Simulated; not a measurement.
# Trial structures of Mg₂GeN: starts and ends

All numbers below come from DFT PBE, scalar-relativistic, plane waves, PAW. All cells share a 420 eV cutoff and Γ-centred k meshes spaced at most about 0.3 Å⁻¹ (about 0.25 or finer for metals, 2π included). No spin polarisation in the final relaxations.

Each guess was relaxed in cell and atoms at zero pressure, within the symmetry of its start. All energies are static (0 K, no zero-point motion). Coordination counts Ge or N atoms around Mg (for each partner element, those within 1.25 times its shortest distance or 1.15 times the sum of covalent radii, where it is the nearest in units of that sum or under 1.3; a plus sign parts groups by distance over the sum of covalent radii; the shortest distance is added where it exceeds 1.18 times the sum of covalent radii).

```
guess     made from  start group  V start (Å³/atom)  end group  V end (Å³/atom)  coordination at the end  gap on mesh (eV)  E over the lowest end (meV/atom)
    1    TiOF2 type       P4/mmm               19.7     P4/mmm             26.6                     Mg 2                 0                              1314
    2   CsGdS2 type         R-3m               14.7       R-3m             15.6                   Mg 3+3                 0                                 0
    3  TmIn2Sn type       P4/mmm               15.1          ?                ?                        ?                 ?                                 ?
    4   CuPtO2 type         Pmmm               16.8       Pmmm             17.6                     Mg 4                 0                               381
    5   random cell         Immm               16.3       Immm             16.6                   Mg 3+4                 0                               269
    6   Na2LiN type       P6/mmm               14.8     P6/mmm             19.0          Mg 9 from 2.7 Å                 0                              1152
```

Guess 3 as it starts:

```
CELL_PARAMETERS angstrom
3.85941 0.00000 0.00000
0.00000 3.85941 0.00000
0.00000 0.00000 4.06198
ATOMIC_POSITIONS crystal
Mg 0.50000 0.00000 0.50000
Mg 0.00000 0.50000 0.50000
Ge 0.50000 0.50000 0.00000
N 0.00000 0.00000 0.00000
```

Q: Predict the end of this guess and its energy over the lowest end.

A: It ends in space group P4/mmm (No. 123), with a = 4.272 Å, c = 3.331 Å, 15.2 Å³/atom and no gap. It lies 0.86 eV/atom over the lowest end, above guess 4 and below guess 6. Counting Ge or N atoms around Mg, this end has Mg 4+4 and the lowest (guess 2) has Mg 3+3.

```cif
data_structure
_symmetry_space_group_name_H-M 'P4/mmm'
_symmetry_Int_Tables_number 123
_cell_length_a 4.2721
_cell_length_b 4.2721
_cell_length_c 3.3311
_cell_angle_alpha 90.000
_cell_angle_beta 90.000
_cell_angle_gamma 90.000
_cell_volume 60.79
loop_
_atom_site_label
_atom_site_type_symbol
_atom_site_symmetry_multiplicity
_atom_site_Wyckoff_symbol
_atom_site_fract_x
_atom_site_fract_y
_atom_site_fract_z
_atom_site_occupancy
Mg1 Mg 2 e 0.50000 0.00000 0.50000 1
Ge1 Ge 1 c 0.50000 0.50000 0.00000 1
N1 N 1 a 0.00000 0.00000 0.00000 1
```

Formation energies are uncorrected and refer to the elements' standard structures at the same level (N₂ as a molecule).

Q: Is the lowest end bound against the elements?

A: Yes: its formation energy is −0.39 eV/atom. A negative formation energy is needed for stability but isn't enough: competing phases decide.

In R-3m, Immm, Pmmm, P4/mmm at 15.2 Å³/atom, P6/mmm and others an odd number of electrons in the primitive cell allows no gap without spin; a larger cell or a magnetic state could open one. A magnetic state wasn't ruled out in cells without spin, among them P6/mmm, P4/mmm at 26.6 Å³/atom. Cells relaxed within their symmetry can be saddle points. A lower structure may well exist outside this small set. Some types were kept out of the candidates beforehand, so the set may lack a known form.

Time and hardware: 6 of the runs behind this (PBE cell relaxation; inputs of 4 atoms) took 74 s to 4.2 min of wall time each (median 2.5 min), on one thread of Intel Xeon at 2.7 GHz. Launch command: `dft run input.yaml --threads 1 --pin off --max-ram 2560MiB --backend cpu --events-out ev --progress --plain --runs-dir out`. The hosts were shared, and the program was a development build.
